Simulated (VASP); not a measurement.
# WC (Cmmm) in VASP: optical spectrum with PBE+TS

Aim: the optical spectrum of WC with PBE+TS.

Program: VASP 6.6.1. These are calculated values, not measurements. Logs are shortened: lines on timing, memory, paths and dates and some standing lists are left out, and cuts for length are marked.

## 1. Starting point

It takes space group Cmmm (No. 65, orthorhombic). The conventional cell has a = 3.281 Å, b = 4.236 Å, c = 4.309 Å, α = 90.00°, β = 90.00°, γ = 90.00°. W (site symmetry mmm) is surrounded by 4 W at 2.68 Å and 8 C at 2.71 to 3.02 Å. C (site symmetry mmm) has 4 C at 2.68 Å and 8 W at 2.71 to 3.02 Å as nearest neighbours.

The cell was built by a generator and needn't be a form met in nature.

## 2. Optical spectrum, PBE+TS, non-collinear spin, ferromagnetic start, spin-orbit coupling

Input file INCAR:

```
PREC = Accurate ; ENCUT = 520
EDIFF = 1E-7 ; ISMEAR = -1
SIGMA = 0.1 ; LREAL = False
LASPH = True ; NELM = 80
ALGO = Fast ; ISIF = 2
LWAVE = False ; LCHARG = False
LNONCOLLINEAR = True ; MAGMOM = 0.5 0 0 0 0 0
LORBIT = 11 ; LSORBIT = True
GGA_COMPAT = False ; LORBMOM = True
LMAXMIX = 4 ; GGA = PE
IVDW = 2 ; LOPTICS = True
NBANDS = 66 ; NEDOS = 2000
CSHIFT = 0.1
```

Input file KPOINTS:

```
regular mesh
0
Gamma
  7 7 5
```

Input file POSCAR:

```
WC
2.679
    0.612297913401     -0.790607652109      0.000000000000
    0.612297913401      0.790607652109      0.000000000000
    0.000000000000      0.000000000000      1.608593169093
W C
1 1
Direct
    0.5000000000      0.5000000000      0.5000000000
    0.0000000000      0.0000000000      0.0000000000
```

Potentials or basis: VASP PAW PBE potentials, release 64 (W_sv, C).

Run with:

```sh
$ cat potpaw_PBE.64/W_sv/POTCAR potpaw_PBE.64/C/POTCAR > POTCAR
$ mpirun -np 1 vasp_ncl > vasp.out
```

OUTCAR:

```text
PREC = Accurate
   ENCUT = 520
   EDIFF = 1E-7
   ISMEAR = -1
   LREAL = False
   LASPH = True
   NELM = 80
   ISIF = 2
   LNONCOLLINEAR = True
   LORBIT = 11
   LSORBIT = True
   GGA = PE
   IVDW = 2
  IVDW =   2

 ion  position               nearest neighbor table
   1  0.500  0.500  0.500-   2 2.71   2 2.71   2 2.71   2 2.71
   2  0.000  0.000  0.000-   1 2.71   1 2.71   1 2.71   1 2.71

  LATTYP: Found a base centered orthorhombic cell.
 ALAT       =     3.2806922200
 B/A-ratio  =     1.2912140231
 C/A-ratio  =     1.3135706769

  Lattice vectors:

 A1 = (   1.6403461100,  -2.1180379000,   0.0000000000)
 A2 = (   1.6403461100,   2.1180379000,   0.0000000000)
 A3 = (   0.0000000000,   0.0000000000,   4.3094211000)

Analysis of symmetry for initial positions (statically):
=====================================================================
 Subroutine PRICEL returns:
 Original cell was already a primitive cell.

 Routine SETGRP: Setting up the symmetry group for a
 base centered orthorhombic supercell.

 Subroutine GETGRP returns: Found  8 space group operations
 (whereof  8 operations were pure point group operations)
 out of a pool of  8 trial point group operations.

The static configuration has the point symmetry D_2h.

Analysis of symmetry for dynamics (positions and initial velocities):
=====================================================================
 Subroutine PRICEL returns:
 Original cell was already a primitive cell.

 Routine SETGRP: Setting up the symmetry group for a
 base centered orthorhombic supercell.

 Subroutine GETGRP returns: Found  8 space group operations
 (whereof  8 operations were pure point group operations)
 out of a pool of  8 trial point group operations.

The dynamic configuration has the point symmetry D_2h.

Analysis of structural, dynamic, and magnetic symmetry:
=====================================================================
 Subroutine PRICEL returns:
 Original cell was already a primitive cell.

 Routine SETGRP: Setting up the symmetry group for a
 base centered orthorhombic supercell.

 Subroutine GETGRP returns: Found  4 space group operations
 (whereof  4 operations were pure point group operations)
 out of a pool of  8 trial point group operations.

The overall configuration has the point symmetry C_2h.

 Subroutine INISYM returns: Found  4 space group operations
 (whereof  4 operations are pure point group operations),
 and found     1 'primitive' translations

----------------------------------------------------------------------------------------

                                     Primitive cell

  volume of cell :      29.9446

  direct lattice vectors                    reciprocal lattice vectors
     1.640346110 -2.118037900  0.000000000     0.304813720 -0.236067542  0.000000000
     1.640346110  2.118037900  0.000000000     0.304813720  0.236067542  0.000000000
     0.000000000  0.000000000  4.309421100     0.000000000  0.000000000  0.232049729

  length of vectors
     2.678958735  2.678958735  4.309421100     0.385537661  0.385537661  0.232049729

  position of ions in fractional coordinates (direct lattice)
     0.500000000  0.500000000  0.500000000
     0.000000000  0.000000000  0.000000000

  ion indices of the primitive-cell ions
   primitive index   ion index
                 1           1
[... 990 lines left out ...]
     E(ev)      X         Y         Z        XY        YZ        ZX
  --------------------------------------------------------------------------------------------------------------
     0.00000     0.00000     0.00000     0.00000     0.00000     0.00000     0.00000
     1.40166    75.12427    94.67561    38.69627     0.00000    -0.00089     0.00000
     2.80332    26.19392    29.41084    23.28865     0.00000    -0.00045     0.00000
     4.20497     8.14622    10.27528    10.99213     0.00000    -0.00026     0.00000
     5.60663     7.74362     5.91412     6.77406     0.00000    -0.00019     0.00000
     7.00829     2.59972     2.48090     3.24020     0.00000    -0.00016     0.00000
[... 92 lines left out ...]
   137.36250     0.00006     0.00006     0.00006     0.00000     0.00000     0.00000
   138.76415     0.00006     0.00006     0.00006     0.00000     0.00000     0.00000

  frequency dependent      REAL DIELECTRIC FUNCTION (independent particle, no local field effects) density-density
     E(ev)        X           Y           Z          XY          YZ          ZX
  --------------------------------------------------------------------------------------------------------------
     0.00000   191.36179   181.53192   115.90021     0.00000    -0.01492     0.00000
     1.40166   -42.59360     1.75789    -0.19240     0.00000    -0.00017     0.00000
     2.80332   -13.01416   -13.94246    -4.31562     0.00000    -0.00000     0.00000
     4.20497    -7.19136    -9.59145    -5.90492     0.00000     0.00001     0.00000
     5.60663    -9.16066    -9.09445    -5.97606     0.00000    -0.00001     0.00000
     7.00829    -5.03868    -5.48790    -4.70563     0.00000    -0.00001     0.00000
[... 92 lines left out ...]
   137.36250     0.95978     0.96026     0.96140     0.00000     0.00000     0.00000
   138.76415     0.96064     0.96110     0.96223     0.00000     0.00000     0.00000

  frequency dependent IMAGINARY DIELECTRIC FUNCTION (independent particle, no local field effects) current-current
     E(ev)      X         Y         Z        XY        YZ        ZX
  --------------------------------------------------------------------------------------------------------------
     0.00000   859.92523   831.92297   524.61778     0.00000    -0.01900     0.00000
     1.40166    62.05531    92.25211    36.22123     0.00000    -0.00094     0.00000
     2.80332    25.08071    28.07517    22.70335     0.00000    -0.00045     0.00000
     4.20497     7.78279     9.77914    10.63475     0.00000    -0.00025     0.00000
     5.60663     7.30843     5.52158     6.50943     0.00000    -0.00019     0.00000
     7.00829     2.42174     2.30020     3.05309     0.00000    -0.00016     0.00000
[... 92 lines left out ...]
   137.36250     0.00000     0.00000     0.00000     0.00000     0.00000     0.00000
   138.76415     0.00000     0.00000     0.00000     0.00000     0.00000     0.00000

  frequency dependent      REAL DIELECTRIC FUNCTION (independent particle, no local field effects) current-current
     E(ev)        X           Y           Z          XY          YZ          ZX
  --------------------------------------------------------------------------------------------------------------
     0.00000   142.84147    79.11688    52.91803     0.00000     0.00068     0.00000
     1.40166   -54.03141   -17.48207    -6.29183     0.00000    -0.00012     0.00000
     2.80332   -15.31491   -16.08717    -6.04208     0.00000     0.00001     0.00000
     4.20497    -7.54379   -10.03905    -6.41410     0.00000     0.00001     0.00000
     5.60663    -9.51678    -9.26865    -6.25310     0.00000    -0.00001     0.00000
     7.00829    -5.15003    -5.55599    -4.81205     0.00000    -0.00001     0.00000
[... 92 lines left out ...]
   137.36250     0.95961     0.96017     0.96135     0.00000     0.00000     0.00000
   138.76415     0.96047     0.96101     0.96217     0.00000     0.00000     0.00000

 orbital moment (x)

 # of ion     p       d       tot
 ----------------------------------------
  1        -0.000   0.000   0.000
  2         0.000   0.000   0.000
 ----------------------------------------
            0.000   0.000   0.000

 orbital moment (y)

 # of ion     p       d       tot
 ----------------------------------------
  1         0.000   0.000   0.000
  2         0.000   0.000   0.000
 ----------------------------------------
            0.000   0.000   0.000

 orbital moment (z)

 # of ion     p       d       tot
 ----------------------------------------
  1        -0.000  -0.000  -0.000
  2         0.000   0.000   0.000
 ----------------------------------------
           -0.000  -0.000  -0.000

 Spin-Orbit-Coupling matrix elements

 Ion:    1  E_soc:     -1.6758135
 l=   1
     0.0000000    -0.2281115    -0.2325268
    -0.2281115     0.0000000    -0.2275699
    -0.2325268    -0.2275699     0.0000000
 l=   2
     0.0000000    -0.0106360     0.0000000    -0.0106627    -0.0423797
    -0.0106360     0.0000000    -0.0341566    -0.0089507    -0.0066721
     0.0000000    -0.0341566     0.0000000    -0.0292181     0.0000000
    -0.0106627    -0.0089507    -0.0292181     0.0000000    -0.0070227
    -0.0423797    -0.0066721     0.0000000    -0.0070227     0.0000000
 l=   3
     0.0000000     0.0000000     0.0000000     0.0000000     0.0000000     0.0000000     0.0000000
     0.0000000     0.0000000     0.0000000     0.0000000     0.0000000     0.0000000     0.0000000
     0.0000000     0.0000000     0.0000000     0.0000000     0.0000000     0.0000000     0.0000000
     0.0000000     0.0000000     0.0000000     0.0000000     0.0000000     0.0000000     0.0000000
     0.0000000     0.0000000     0.0000000     0.0000000     0.0000000     0.0000000     0.0000000
     0.0000000     0.0000000     0.0000000     0.0000000     0.0000000     0.0000000     0.0000000
     0.0000000     0.0000000     0.0000000     0.0000000     0.0000000     0.0000000     0.0000000

 Ion:    2  E_soc:     -0.0001768
 l=   1
     0.0000000    -0.0000300    -0.0000341
    -0.0000300     0.0000000    -0.0000244
    -0.0000341    -0.0000244     0.0000000
 l=   2
     0.0000000     0.0000000     0.0000000     0.0000000     0.0000000
     0.0000000     0.0000000     0.0000000     0.0000000     0.0000000
     0.0000000     0.0000000     0.0000000     0.0000000     0.0000000
     0.0000000     0.0000000     0.0000000     0.0000000     0.0000000
     0.0000000     0.0000000     0.0000000     0.0000000     0.0000000
 l=   3
     0.0000000     0.0000000     0.0000000     0.0000000     0.0000000     0.0000000     0.0000000
     0.0000000     0.0000000     0.0000000     0.0000000     0.0000000     0.0000000     0.0000000
     0.0000000     0.0000000     0.0000000     0.0000000     0.0000000     0.0000000     0.0000000
     0.0000000     0.0000000     0.0000000     0.0000000     0.0000000     0.0000000     0.0000000
     0.0000000     0.0000000     0.0000000     0.0000000     0.0000000     0.0000000     0.0000000
     0.0000000     0.0000000     0.0000000     0.0000000     0.0000000     0.0000000     0.0000000
     0.0000000     0.0000000     0.0000000     0.0000000     0.0000000     0.0000000     0.0000000

 total charge

# of ion       s       p       d       tot
------------------------------------------
    1        2.359   6.199   3.258  11.816
    2        0.995   1.036   0.000   2.031
--------------------------------------------------
tot          3.354   7.235   3.258  13.848

 magnetization (x)

# of ion       s       p       d       tot
------------------------------------------
    1       -0.000  -0.000  -0.000  -0.000
    2       -0.000  -0.000   0.000  -0.000
--------------------------------------------------
tot         -0.000  -0.000  -0.000  -0.000

 magnetization (y)

# of ion       s       p       d       tot
------------------------------------------
    1        0.000   0.000   0.000   0.000
    2        0.000   0.000   0.000   0.000
--------------------------------------------------
tot          0.000   0.000   0.000   0.000

 magnetization (z)

# of ion       s       p       d       tot
------------------------------------------
    1        0.000   0.000   0.000   0.000
    2        0.000   0.000   0.000   0.000
--------------------------------------------------
tot          0.000   0.000   0.000   0.000
```

It took 5.9 min on 1 thread of AMD EPYC 7R43 (Zen 3), shared host; peak memory 0.46 GiB.

What came out:

* Free energy: -18.4372 eV
* Pressure: -37.4 GPa
* Net moment: 0.00 μB per cell
* Valence electrons inside the program's atomic spheres: W 11.82; C 2.03
* Hirshfeld charges: W +0.14; C -0.14 e
* Dispersion energy per atom: -0.457 eV

Dielectric function (mean over the directions given):
```csv
energy (eV),real part,imaginary part
0.35,144.07,78.37
0.84,53.05,112.47
1.33,-10.48,76.46
1.82,-9.41,40.04
2.31,-7.63,35.15
2.80,-10.42,26.30
3.36,-13.84,20.07
3.85,-11.48,12.28
4.35,-6.33,9.91
4.84,-6.28,12.40
5.33,-9.21,8.84
5.82,-7.56,6.28
6.38,-6.71,4.27
6.87,-5.51,3.05
7.36,-4.57,2.66
7.85,-3.88,1.98
8.34,-3.20,1.34
8.90,-2.37,1.10
9.39,-1.72,0.99
9.88,-1.46,0.97
10.37,-1.00,0.94
10.86,-0.52,0.83
11.35,-0.38,1.04
11.91,-0.13,1.28
12.40,-0.32,1.29
12.90,-0.07,1.02
13.39,-0.06,1.34
13.88,-0.31,1.02
14.44,0.25,0.87
14.93,0.40,1.11
15.42,0.19,1.33
15.91,0.07,1.07
16.40,0.36,1.05
16.89,0.33,1.17
17.45,0.14,1.27
17.94,0.08,1.11
18.43,0.18,1.15
18.92,-0.01,1.07
19.41,-0.03,0.99
19.97,-0.03,0.72
```

Moments on the atoms (μB; x, y, z):
```
W   0.00 0.00 0.00
C   0.00 0.00 0.00
```

Caveat: the pressure on the cell as given is tens of GPa; spectra need much finer meshes, so this one isn't converged; independent-particle spectra lack excitons.

## 3. For comparison

An earlier run on the cell as given: functional PBE; potentials or basis VASP PAW PBE potentials, release 64 (W_sv, C); cutoff 520 eV; k mesh 10 × 10 × 6; occupations fermi-dirac, width 0.05 eV; no spin polarisation.

- Pressure: -32.0 GPa
- Band gap on the k mesh: none (metal or under the smearing width)
